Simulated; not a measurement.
Method: DFT PBE, scalar-relativistic, plane waves, PAW. Settings: cutoff 420 eV, Γ-centred meshes spaced at most about 0.3 Å⁻¹, and about 0.25 Å⁻¹ or finer for metals (2π included), Gaussian smearing. No spin polarisation.

Temperature and zero-point effects are left out.

Question: Order these relaxed structures of MgBe₂SeS₂ by energy, lowest first, with the energy over the lowest of them.
A. Space group P4/mmm (No. 123), tetragonal, a = 4.315 Å, c = 5.716 Å. Mg is surrounded by 2 Se at 2.86 Å and 8 S at 3.38 Å; Be is surrounded by 2 Se at 2.16 Å and 4 S at 2.57 Å; Se has 4 Be at 2.16 Å, 2 Mg at 2.86 Å and 8 S at 3.36 Å; S has 4 Be at 2.57 Å, 2 S at 2.79–2.92 Å, 4 Se at 3.36 Å and 4 Mg at 3.38 Å.
B. Space group P4/mmm (No. 123), tetragonal, a = 4.968 Å, c = 4.815 Å. Mg is surrounded by 2 Se at 2.41 Å; around Be lie 2 Be at 2.37–2.44 Å and 4 S at 2.77 Å; around Se lie 2 Mg at 2.41 Å and 4 S at 2.48 Å; S has 2 Se at 2.48 Å and 4 Be at 2.77 Å.
C. Space group P4/mmm (No. 123), tetragonal, a = 5.301 Å, c = 6.092 Å. Mg has 4 S at 2.65 Å; Be has 1 Be at 2.01 Å and 1 Se at 2.04 Å; around Se lie 2 Be at 2.04 Å and 4 S at 2.65 Å; around S lie 2 Mg at 2.65 Å and 2 Se at 2.65 Å.
D. Space group P-4m2 (No. 115), tetragonal, a = 3.454 Å, c = 11.338 Å. Around Mg lie 4 Se at 2.44 Å; Be has 1 S at 2.04 Å and 4 S at 2.49 Å; Se has 4 Mg at 2.44 Å; around S lie 1 Be at 2.04 Å and 4 Be at 2.49 Å.

Answer: D (0 meV/atom), A (503 meV/atom), C (856 meV/atom), B (985 meV/atom). Counting S or Se atoms around Be and Mg (for each partner element, those within 1.25 times its shortest distance or 1.15 times the sum of covalent radii, where it is the nearest in units of that sum or under 1.3; a plus sign parts groups by distance over the sum of covalent radii; the shortest distance is added where it exceeds 1.18 times the sum of covalent radii): D has Mg 4, Be 1+4; A has Mg 2, Be 2+4; C has Mg 4, Be 1; B has Mg 2, Be 4 from 2.8 Å. All come from invented guesses.

Weakly bound directions are ill-defined at this level, which has no dispersion term (P-4m2), and this can change margins and order among such cells. Cells relaxed within their symmetry can be saddle points. Some types were kept out of the candidates beforehand, so the set may lack a known form.
